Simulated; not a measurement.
**CsH (rocksalt): gap against strain (uniaxial along x, other directions held)**

Rocksalt CsH, relaxed with r2SCAN in a PAW code, then strained (uniaxial along x, other directions held; changes of length per length, axes as in the cell below) with the atoms relaxed again within the symmetry that is left. Space group Fm-3m (No. 225), cubic; a = 6.379 Å in the conventional setting, 32.44 Å³ an atom. Around Cs lie 6 H at 3.19 Å; around H lie 6 Cs at 3.19 Å. Calculated for a static, non-magnetic cell.

```
CELL_PARAMETERS angstrom
0.00000 3.18927 3.18927
3.18927 0.00000 3.18927
3.18927 3.18927 0.00000
ATOMIC_POSITIONS crystal
Cs 0.00000 0.00000 0.00000
H 0.50000 0.50000 0.50000
```

Gaps are the least over each mesh (PBE 8×8×8, r2SCAN 8×8×8, HSE06 6×6×6 when unstrained) and the special points, which keep their unstrained names; stress is the change from the unstrained cell, compression positive.

| strain (%) | gap, PBE (eV) | gap, r2SCAN (eV) | gap, HSE06 (eV) | edges, HSE06 | stress along the strain, r2SCAN (GPa) | energy rise, r2SCAN (meV/atom) |
| --- | --- | --- | --- | --- | --- | --- |
| -2.46 | 2.300 | 2.650 | 3.232 | L | +0.70 | 1.7 |
| -0.64 | 2.324 | 2.675 | 3.254 | L | +0.16 | 0.1 |
| 0.0 | 2.332 | 2.682 | 3.261 | L | 0.00 | 0.0 |
| +4.46 | 2.367 | 2.718 | – | – | -0.85 | 4.2 |
| +4.52 | 2.368 | 2.718 | 3.290 | L | -0.86 | 4.3 |

Problem. Estimate the row for a strain of +1.5 %.

Solution.

| strain (%) | gap, PBE (eV) | gap, r2SCAN (eV) | gap, HSE06 (eV) | edges, HSE06 | stress along the strain, r2SCAN (GPa) | energy rise, r2SCAN (meV/atom) |
| --- | --- | --- | --- | --- | --- | --- |
| +1.5 | 2.346 | 2.697 | 3.273 | L | -0.34 | 0.5 |

Between zero and the nearest strains the slope of the HSE06 gap against strain is +0.010 eV per percent for negative and +0.008 for positive strain.

Spin-orbit coupling is left out.

The meshes of the hybrids are coarse, so their gaps aren't converged to the digits shown.

Wall times with 2 atoms in the input: PBE single point (6 runs), 0.72 to 4 s each; r2SCAN single point (6 runs), 1.9 to 8 s each; HSE06 single point (5 runs), 29 s to 1.9 min each. They ran on 2 to 4 threads of Arm Neoverse N1 or Arm Neoverse V1 (where recorded). Launch command of the longest: `dft run input.yaml --threads 2 --pin off --max-ram 2211MiB --backend cpu --events-out ev --progress --plain --runs-dir out`. Each time covers all that its run computed. Some hosts were shared, and the program was a development build.
